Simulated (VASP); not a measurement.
# InSe: interstitial H from one void to a neighbouring one, part 3 of 5

Aim: the barrier for one hop in InSe: interstitial H from one void to a neighbouring one. The start is a cell from a database of measured crystal structures.

VASP 6.6.1, plane waves and PAW; the level of theory is named at each step.

So far. Step 2 (Relax the host): An edge changed by 8 % against the database cell. Without a dispersion term, weakly bound directions of a crystal swell by this much or more. Step 3 (Relax the host again, on a new basis): The start already met the threshold, so nothing moved.

The database entry behind the starting cell differs from later determinations by our own check (c about 1.7 % long), so it need not match the best structure at ambient conditions.

### 4. Relax the start

This step: PBE, spin-polarised, with small moments to start from; plane waves and PAW (In, Se, H) (VASP 6.6.1).

System of this step: In16HSe16. The cell holds 33 atoms: 16 In, 16 Se and 1 H. Cell: a = 8.210 Å, b = 8.210 Å, c = 18.358 Å, α = 90.0°, β = 90.0°, γ = 120.0°. It derives from InSe. Nearest the centre at fractional (0.000, 0.250, 0.000): H33 at 2.05 Å, Se27 at 2.26 Å, Se21 at 2.26 Å, In3 at 3.39 Å, In13 at 3.39 Å, Se24 at 3.65 Å, Se26 at 3.65 Å, Se25 at 3.65 Å.

A path needs two true minima; the start is relaxed with symmetry off.

The input, INCAR:

```
SYSTEM = In16HSe16
PREC = Normal
ENCUT = 280
EDIFF = 1E-05
NELM = 120
ISMEAR = 0
SIGMA = 0.05
LREAL = Auto
ALGO = Fast
GGA = PE
NBANDS = 95
ISPIN = 2
MAGMOM = 0 0 0 0 0 0 0 0 0 0 0 0 0 0 0 0 0 0 0 0 0.6 0 0 0 0 0 0.6 0 0 0 0 0 0.6
LORBIT = 11
LWAVE = .FALSE.
LCHARG = .FALSE.
NCORE = 5
LASPH = .TRUE.
IBRION = 2
NSW = 60
ISIF = 2
EDIFFG = -0.05
POTIM = 0.4
MAXMIX = 40
ISYM = 0
```

The input, POSCAR:

```
In16HSe16
1.0
    8.2099944006      0.0000000000      0.0000000000
   -4.1049972002      7.1100637158      0.0000000000
    0.0000000000      0.0000000000     18.3581589196
In Se H
16 16 1
Direct
    0.3353307663      0.1689778080      0.8271391622
    0.3314321146      0.6692133551      0.8272654685
    0.8328426034      0.1683013020      0.8271763504
    0.8340898310      0.6667466159      0.8273747805
    0.1646434979      0.3328750817      0.3262539358
    0.1681813566      0.8334450683      0.3264605606
    0.6644001645      0.3326098737      0.3267880433
    0.6678153281      0.8369734240      0.3278759325
    0.3240719756      0.1613530342      0.6730304245
    0.3326053340      0.6672676260      0.6734575850
    0.8369284961      0.1635386475      0.6728094514
    0.8392191979      0.6684857867      0.6739431908
    0.1630965716      0.3286974392      0.1734032689
    0.1652060130      0.8298808972      0.1724764968
    0.6651624115      0.3306758280      0.1731137685
    0.6669493191      0.8334334344      0.1726692558
    0.3360331247      0.1691734429      0.3967655601
    0.3323691169      0.6687247418      0.3958697314
    0.8339675942      0.1636518204      0.3974122686
    0.8315281458      0.6631540430      0.3960740444
    0.1671821321      0.3341006721      0.8953459881
    0.1642497519      0.8338947476      0.8959075243
    0.6683086030      0.3354697967      0.8946197723
    0.6690087837      0.8367781604      0.8960918813
    0.3324161430      0.1687826640      0.1038600961
    0.3350302230      0.6656956044      0.1019696399
    0.8324383029      0.1654125902      0.1044286469
    0.8315113140      0.6620792275      0.1022819318
    0.1697756859      0.3352454541      0.6028864801
    0.1672907919      0.8345866936      0.6040942784
    0.6691619771      0.3340548055      0.6034806737
    0.6675209555      0.8363030474      0.6011318260
   -0.0002913588      0.0000928265     -0.0015528234
```

The input, KPOINTS:

```
Automatic mesh
0
Gamma
2 2 1
0 0 0
```

PAW data sets: In, Se and H (PBE family, release 64).

Run with:

```
mpirun -np 5 vasp_std
```

The log of the run:

```text
[banner, memory and clock lines left out]
running    5 mpi-ranks, on    1 nodes
 distrk:  each k-point on    5 cores,    1 groups
 distr:  one band on    5 cores,    1 groups

 POSCAR found type information on POSCAR InSeH
 POSCAR found :  3 types and      33 ions
 [... a notice as in an earlier step ...]

 LDA part: xc-table for (Slater+PW92), standard interpolation
 POSCAR, INCAR and KPOINTS ok, starting setup
 FFT: planning ... GRIDC
 FFT: planning ... GRID_SOFT
 FFT: planning ... GRID
 WAVECAR not read
 entering main loop
       N       E                     dE             d eps       ncg     rms          rms(c)
DAV:   1     0.588768991558E+03    0.58877E+03   -0.35240E+04  1520   0.724E+02
DAV:   2    -0.466464455737E+02   -0.63542E+03   -0.60935E+03  1845   0.156E+02
DAV:   3    -0.116184064285E+03   -0.69538E+02   -0.68558E+02  1808   0.566E+01
DAV:   4    -0.118210496420E+03   -0.20264E+01   -0.20101E+01  1864   0.102E+01
DAV:   5    -0.118261563861E+03   -0.51067E-01   -0.51017E-01  1800   0.153E+00    0.179E+01
RMM:   6    -0.114555426035E+03    0.37061E+01   -0.68182E+00  1520   0.426E+00    0.105E+01
RMM:   7    -0.114474682387E+03    0.80744E-01   -0.68454E+00  1520   0.398E+00    0.320E+00
RMM:   8    -0.114182866916E+03    0.29182E+00   -0.89236E-01  1520   0.217E+00    0.119E+00
RMM:   9    -0.114274896337E+03   -0.92029E-01   -0.26126E-01  1526   0.117E+00    0.550E-01
RMM:  10    -0.114279359725E+03   -0.44634E-02   -0.36683E-02  1561   0.402E-01    0.379E-01
RMM:  11    -0.114283145801E+03   -0.37861E-02   -0.14609E-02  1594   0.216E-01    0.226E-01
RMM:  12    -0.114284437547E+03   -0.12917E-02   -0.39984E-03  1525   0.148E-01    0.793E-02
RMM:  13    -0.114284633703E+03   -0.19616E-03   -0.92172E-04  1587   0.660E-02    0.622E-02
RMM:  14    -0.114284808314E+03   -0.17461E-03   -0.34983E-04  1507   0.370E-02    0.395E-02
RMM:  15    -0.114284909540E+03   -0.10123E-03   -0.34996E-04  1497   0.357E-02    0.265E-02
RMM:  16    -0.114284934349E+03   -0.24809E-04   -0.65977E-05  1309   0.149E-02    0.171E-02
RMM:  17    -0.114284941019E+03   -0.66702E-05   -0.21725E-05  1010   0.940E-03
   1 F= -.11428494E+03 E0= -.11428494E+03  d E =-.114285E+03  mag=     1.0012
 curvature:   0.00 expect dE= 0.000E+00 dE for cont linesearch  0.000E+00
 trial: gam= 0.00000 g(F)=  0.826E-01 g(S)=  0.000E+00 ort = 0.000E+00 (trialstep = 0.100E+01)
 search vector abs. value=  0.826E-01
 bond charge predicted
       N       E                     dE             d eps       ncg     rms          rms(c)
DAV:   1    -0.114341499655E+03   -0.56565E-01   -0.13576E+00  1656   0.271E+00    0.659E-01
RMM:   2    -0.114348457356E+03   -0.69577E-02   -0.95739E-02  1520   0.727E-01    0.145E-01
RMM:   3    -0.114349090510E+03   -0.63315E-03   -0.11047E-02  1540   0.278E-01    0.111E-01
RMM:   4    -0.114348943673E+03    0.14684E-03   -0.22162E-03  1567   0.111E-01    0.550E-02
RMM:   5    -0.114348954430E+03   -0.10757E-04   -0.59236E-04  1605   0.534E-02    0.235E-02
RMM:   6    -0.114348968160E+03   -0.13730E-04   -0.12892E-04  1609   0.236E-02    0.158E-02
RMM:   7    -0.114348973440E+03   -0.52799E-05   -0.34023E-05  1157   0.129E-02
   2 F= -.11434897E+03 E0= -.11434897E+03  d E =-.640324E-01  mag=     0.9998
[...]
3 F= -.11437606E+03 E0= -.11437606E+03  d E =-.911226E-01  mag=     1.0002
[...]
4 F= -.11437614E+03 E0= -.11437614E+03  d E =-.911973E-01  mag=     1.0004
[...]
5 F= -.11438134E+03 E0= -.11438134E+03  d E =-.520472E-02  mag=     1.0006
[...]
6 F= -.11438221E+03 E0= -.11438221E+03  d E =-.606835E-02  mag=     1.0004
 curvature:  -1.07 expect dE=-0.114E-02 dE for cont linesearch -0.189E-05
 trial: gam= 0.18424 g(F)=  0.106E-02 g(S)=  0.000E+00 ort =-0.107E-03 (trialstep = 0.139E+01)
 search vector abs. value=  0.124E-02
 bond charge predicted
       N       E                     dE             d eps       ncg     rms          rms(c)
DAV:   1    -0.114383109024E+03   -0.90184E-03   -0.49462E-02  1632   0.522E-01    0.994E-02
RMM:   2    -0.114383383589E+03   -0.27457E-03   -0.28051E-03  1520   0.126E-01    0.457E-02
RMM:   3    -0.114383443728E+03   -0.60139E-04   -0.34851E-04  1521   0.505E-02    0.463E-02
RMM:   4    -0.114383400262E+03    0.43466E-04   -0.13762E-04  1531   0.253E-02    0.290E-02
RMM:   5    -0.114383412036E+03   -0.11774E-04   -0.22903E-04  1520   0.282E-02    0.172E-02
RMM:   6    -0.114383407148E+03    0.48875E-05   -0.23146E-05  1007   0.123E-02
   7 F= -.11438341E+03 E0= -.11438341E+03  d E =-.120048E-02  mag=     1.0000
 trial-energy change:   -0.001200  1 .order   -0.001176   -0.001443   -0.000909
 step:   3.7629(harm=  3.7629)  dis= 0.00603  next Energy=  -114.384158 (dE=-0.195E-02)
 reached required accuracy - stopping structural energy minimisation
```

Wall time 3.9 min (5 MPI ranks of AMD EPYC 7R13 (Zen 3), shared host); peak memory 0.97 GiB; 18 min of CPU time.

Parts of OUTCAR (step 4):

```text
 Found      4 irreducible k-points:

   k-points           NKPTS =      4   k-points in BZ     NKDIM =      4   number of bands    NBANDS=     95

   dimension x,y,z NGX =    36 NGY =   36 NGZ =   80
   dimension x,y,z NGXF=    72 NGYF=   72 NGZF=  160

   ENCUT  =  280.0 eV  20.58 Ry    4.54 a.u.  11.20 11.20 25.05*2*pi/ulx,y,z

   NELECT =     145.0000    total number of electrons

 E-fermi :   1.8890

 spin component 1
 k-point     1 :       0.0000    0.0000    0.0000
  band No.  band energies     occupation
    ...
     69       0.7144      1.00000
     70       0.7615      1.00000
     71       0.7631      1.00000
     72       1.1166      1.00000
     73       1.6554      1.00000
     74       2.4318      0.00000
     75       3.0621      0.00000
     76       3.2448      0.00000
     77       3.2476      0.00000
     78       3.3329      0.00000
    ...

 k-point     2 :       0.5000   -0.0000    0.0000
  band No.  band energies     occupation
    ...
     69       0.7090      1.00000
     70       1.0582      1.00000
     71       1.2148      1.00000
     72       1.2949      1.00000
     73       1.3359      1.00000
     74       3.7423      0.00000
     75       3.7668      0.00000
     76       3.8193      0.00000
     77       3.8336      0.00000
     78       3.9492      0.00000
    ...

 k-point     3 :       0.0000    0.5000    0.0000
  band No.  band energies     occupation
    ...
     69       0.7041      1.00000
     70       1.0596      1.00000
     71       1.2189      1.00000
     72       1.2936      1.00000
     73       1.3369      1.00000
     74       3.7414      0.00000
     75       3.7703      0.00000
     76       3.8171      0.00000
     77       3.8315      0.00000
     78       3.9520      0.00000
    ...

 k-point     4 :       0.5000    0.5000    0.0000
  band No.  band energies     occupation
    ...
     70       1.0566      1.00000
     71       1.2155      1.00000
     72       1.2960      1.00000
     73       1.3352      1.00000
     74       3.7426      0.00000
     75       3.7659      0.00000
     76       3.8153      0.00000
     77       3.8342      0.00000
     78       3.9492      0.00000
     79       4.0130      0.00000
    ...

  Total        0.8607264      0.8266183     -0.4137797      0.0021107     -0.1715190      0.0831880
  in kB        1.2868568      1.2358623     -0.6186348      0.0031557     -0.2564351      0.1243729
  external PRESSURE =       0.6346948 kB  Pullay stress =       0.0000000 kB

  energy-cutoff  :      280.00
  volume of cell :     1071.63
      direct lattice vectors                 reciprocal lattice vectors
     8.209994401  0.000000000  0.000000000     0.121802763  0.070322858  0.000000000
    -4.104997200  7.110063716  0.000000000     0.000000000  0.140645716  0.000000000
     0.000000000  0.000000000 18.358158920     0.000000000  0.000000000  0.054471693

 POSITION                                       TOTAL-FORCE (eV/Angst)
 -----------------------------------------------------------------------------------
      2.04883      1.19325     15.17386        -0.008180     -0.001518     -0.011005
     -0.00931      4.75658     15.18070         0.006241     -0.005925     -0.005754
      6.16153      1.19245     15.16752         0.000776     -0.003910      0.001497
      4.09802      4.75497     15.17355         0.007587     -0.004250      0.004037
     -0.00682      2.37074      5.99925         0.000152      0.002266     -0.001413
     -2.05634      5.93048      5.98868         0.008330     -0.017984      0.003360
      4.10845      2.36023      6.00139        -0.008842      0.013981     -0.016540
      2.05404      5.92824      6.00101        -0.001154     -0.007832     -0.024427
      2.04388      1.18246     12.35496         0.005243     -0.005364      0.027499
      0.00907      4.75115     12.35706        -0.015953     -0.010149     -0.003205
      6.17679      1.17846     12.34852        -0.012133      0.010111      0.025448
      4.10950      4.74376     12.35503         0.013113      0.003829      0.016486
     -0.00822      2.36200      3.18098         0.004622     -0.012068     -0.008192
     -2.04938      5.90833      3.16536        -0.008301      0.011472      0.019890
      4.10048      2.35578      3.17950         0.004824     -0.002614      0.001275
      2.05946      5.91166      3.17746        -0.005842      0.012749      0.016402
      2.04743      1.18638      7.27634        -0.002547     -0.016348     -0.019171
     -0.00380      4.74341      7.26994        -0.002847      0.003787     -0.007623
      6.15890      1.18377      7.28998         0.003543     -0.012140     -0.025586
      4.10665      4.73595      7.26820         0.006619      0.011164      0.003896
     -0.00187      2.37826     16.44992        -0.002851      0.005155      0.016659
     -2.06540      5.94006     16.46224         0.009149     -0.013114     -0.005500
      4.10608      2.37789     16.44141         0.002904      0.002607     -0.006297
      2.05120      5.93861     16.45530        -0.000295     -0.000645      0.012660
      2.04313      1.17595      1.90139        -0.003561     -0.008382     -0.009371
      0.00904      4.72656      1.89210        -0.017148      0.010398      0.021014
      6.15587      1.17229      1.89985         0.012048     -0.002411     -0.011582
      4.10435      4.72430      1.89073         0.009392      0.016295      0.010398
      0.00653      2.38165     11.06947        -0.003253     -0.005505      0.013115
     -2.04916      5.92559     11.07322        -0.001603      0.002950      0.006611
      4.10894      2.36445     11.10114         0.003511      0.014395     -0.046275
      2.06176      5.92260     11.06564        -0.004896      0.009411      0.007413
      8.20736      0.00043     18.32839         0.001356     -0.000413     -0.005719
 -----------------------------------------------------------------------------------
    total drift:                               -0.012690     -0.001112      0.051329

  FREE ENERGIE OF THE ION-ELECTRON SYSTEM (eV)
  ---------------------------------------------------
  free  energy   TOTEN  =      -114.3834071485 eV

  energy  without entropy=     -114.3834071485  energy(sigma->0) =     -114.38340715

 total charge
# of ion       s       p       d       tot
------------------------------------------
    1        1.209   1.206   0.166   2.581
    2        1.212   1.199   0.163   2.575
    3        1.210   1.205   0.166   2.580
    4        1.209   1.204   0.166   2.579
    5        1.209   1.205   0.166   2.579
    6        1.209   1.201   0.165   2.575
    7        1.210   1.202   0.166   2.578
    8        1.208   1.203   0.166   2.577
    9        1.209   1.207   0.167   2.582
   10        1.211   1.197   0.164   2.573
   11        1.208   1.207   0.166   2.581
   12        1.208   1.207   0.166   2.581
   13        1.209   1.204   0.166   2.579
   14        1.208   1.202   0.165   2.575
   15        1.213   1.201   0.164   2.577
   16        1.209   1.202   0.165   2.576
   17        1.471   2.324   0.016   3.812
   18        1.471   2.325   0.016   3.812
   19        1.471   2.323   0.017   3.811
   20        1.471   2.326   0.016   3.813
   21        1.472   2.321   0.017   3.810
   22        1.473   2.319   0.017   3.809
   23        1.471   2.325   0.016   3.812
   24        1.472   2.320   0.017   3.810
   25        1.472   2.320   0.017   3.810
   26        1.471   2.324   0.016   3.811
   27        1.472   2.320   0.017   3.810
   28        1.472   2.319   0.017   3.809
   29        1.471   2.324   0.016   3.812
   30        1.471   2.324   0.016   3.812
   31        1.470   2.329   0.016   3.815
   32        1.471   2.324   0.017   3.812
   33        0.381   0.001   0.000   0.382
--------------------------------------------------
tot         43.275  56.421   2.914 102.609

 magnetization (x)
# of ion       s       p       d       tot
------------------------------------------
    1        0.000   0.000   0.000   0.001
    2        0.004   0.032   0.001   0.038
    3        0.000   0.000   0.000   0.001
    4        0.000   0.000   0.000   0.001
    5        0.000  -0.000   0.000   0.000
    6        0.000  -0.000   0.000   0.000
    7        0.007   0.004   0.000   0.011
    8        0.000  -0.000   0.000   0.000
    9        0.000  -0.000   0.000   0.000
   10        0.008   0.004   0.000   0.012
   11        0.000  -0.000   0.000   0.000
   12        0.000  -0.000   0.000   0.000
   13        0.000   0.000   0.000   0.001
   14        0.000   0.000   0.000   0.001
   15        0.004   0.029   0.001   0.034
   16        0.000   0.000   0.000   0.001
   17        0.000   0.003   0.000   0.003
   18        0.000   0.000   0.000   0.000
   19        0.000   0.003   0.000   0.003
   20        0.000   0.003   0.000   0.003
   21        0.003   0.002   0.001   0.006
   22        0.003   0.002   0.001   0.006
   23       -0.000  -0.000   0.000  -0.000
   24        0.003   0.002   0.001   0.006
   25        0.002   0.002   0.001   0.006
   26       -0.000  -0.000   0.000  -0.000
   27        0.002   0.002   0.001   0.006
   28        0.002   0.002   0.001   0.005
   29        0.000   0.004   0.000   0.004
   30        0.000   0.004   0.000   0.004
   31        0.000   0.000   0.000   0.001
   32        0.000   0.004   0.000   0.004
   33        0.340   0.000   0.000   0.340
--------------------------------------------------
tot          0.384   0.103   0.009   0.496

[... 1 part as in an earlier step ...]

[... 7 further parts left out ...]
```

Step by step:

```csv
step,energy less that of the first step (eV),largest force (eV/Å)
1,0.0000,0.5664
2,-0.0640,0.3431
3,-0.0911,0.1396
4,-0.0912,0.1355
5,-0.0964,0.0526
6,-0.0973,0.0716
7,-0.0985,0.0486
```

The atoms that moved most (Å):

```
atom      dx      dy      dz  length
 In9   0.046   0.035  -0.001   0.058
In12  -0.036  -0.009  -0.017   0.041
Se32   0.014  -0.024   0.030   0.041
 In8   0.007  -0.023  -0.018   0.030
Se31  -0.014  -0.011   0.022   0.028
In11  -0.023   0.016  -0.003   0.028
Se19  -0.016   0.020  -0.006   0.027
Se25   0.007  -0.024  -0.005   0.026
```

Final coordinates:

```cif
data_structure
_symmetry_space_group_name_H-M 'P 1'
_symmetry_Int_Tables_number 1
_cell_length_a 8.2100
_cell_length_b 8.2100
_cell_length_c 18.3582
_cell_angle_alpha 90.000
_cell_angle_beta 90.000
_cell_angle_gamma 120.000
_cell_volume 1071.63
loop_
_atom_site_label
_atom_site_type_symbol
_atom_site_fract_x
_atom_site_fract_y
_atom_site_fract_z
_atom_site_occupancy
In1 In 0.33347 0.16783 0.82655 1
In2 In 0.33336 0.66899 0.82692 1
In3 In 0.83435 0.16771 0.82620 1
In4 In 0.83353 0.66877 0.82653 1
In5 In 0.16589 0.33343 0.32679 1
In6 In 0.16658 0.83410 0.32621 1
In7 In 0.66640 0.33196 0.32691 1
In8 In 0.66708 0.83378 0.32689 1
In9 In 0.33210 0.16631 0.67300 1
In10 In 0.33522 0.66823 0.67311 1
In11 In 0.83522 0.16575 0.67264 1
In12 In 0.83414 0.66719 0.67300 1
In13 In 0.16510 0.33220 0.17327 1
In14 In 0.16587 0.83098 0.17242 1
In15 In 0.66511 0.33133 0.17319 1
In16 In 0.66657 0.83145 0.17308 1
Se17 Se 0.33281 0.16686 0.39635 1
Se18 Se 0.33311 0.66714 0.39601 1
Se19 Se 0.83342 0.16649 0.39710 1
Se20 Se 0.83325 0.66609 0.39591 1
Se21 Se 0.16702 0.33449 0.89606 1
Se22 Se 0.16615 0.83544 0.89673 1
Se23 Se 0.66735 0.33444 0.89559 1
Se24 Se 0.66746 0.83524 0.89635 1
Se25 Se 0.33155 0.16539 0.10357 1
Se26 Se 0.33349 0.66477 0.10307 1
Se27 Se 0.83224 0.16488 0.10349 1
Se28 Se 0.83215 0.66445 0.10299 1
Se29 Se 0.16828 0.33497 0.60297 1
Se30 Se 0.16711 0.83341 0.60318 1
Se31 Se 0.66675 0.33255 0.60470 1
Se32 Se 0.66762 0.83299 0.60276 1
H33 H 0.99971 0.00006 0.99838 1
```

This step gave:

```
electronic cycles                                 : 50
electrons                                         : 145
free energy (TOTEN)                               : -114.3834 eV
Fermi energy                                      : 1.889 eV
moment of the cell, from the last line of the log : 1 μB
gap on the k-mesh                                 : 0.5068 eV
least direct gap on the k-mesh                    : 0.5068 eV
```

Spin moment in the PAW sphere by element, in μB:

| element | atoms | mean | spread (r.m.s.) | least | largest |
| --- | --- | --- | --- | --- | --- |
| In | 16 | 0.006 | 0.012 | 0.000 | 0.038 |
| Se | 16 | 0.004 | 0.002 | 0.000 | 0.006 |
| H | 1 | 0.340 | 0.000 | 0.340 | 0.340 |

The atoms nearest the centre:

```csv
atom,distance (Å),spin moment in the PAW sphere (μB)
H33,2.05,0.340
Se27,2.24,0.006
Se21,2.25,0.006
In13,3.39,0.001
In3,3.40,0.001
Se26,3.65,0.000
Se24,3.66,0.006
Se25,3.66,0.006
Se23,3.68,0.000
In1,4.47,0.001
In15,4.47,0.034
In16,4.47,0.001
In2,4.47,0.038
Se22,4.66,0.006
```

The run ended after 7 ionic steps, 0.098 eV below its first step, once the forces on the free atoms met EDIFFG = -0.05.

(Part 3 of 5 ends here.)

[Lines on the potential files, build, host, timing and source positions are cut from VASP's logs without a mark.]

[Logs are printed without paths, hosts, clocks, repeated set-up lines and the standing remarks that a program may print on its own settings, such as how far it seeks lower states.]

[Hosts, paths, dates, database ids (printed as entryN), source tags and the programs' standing remarks are cut or masked in the printed files.]

[Runs that stopped without an error message from VASP are left out.]
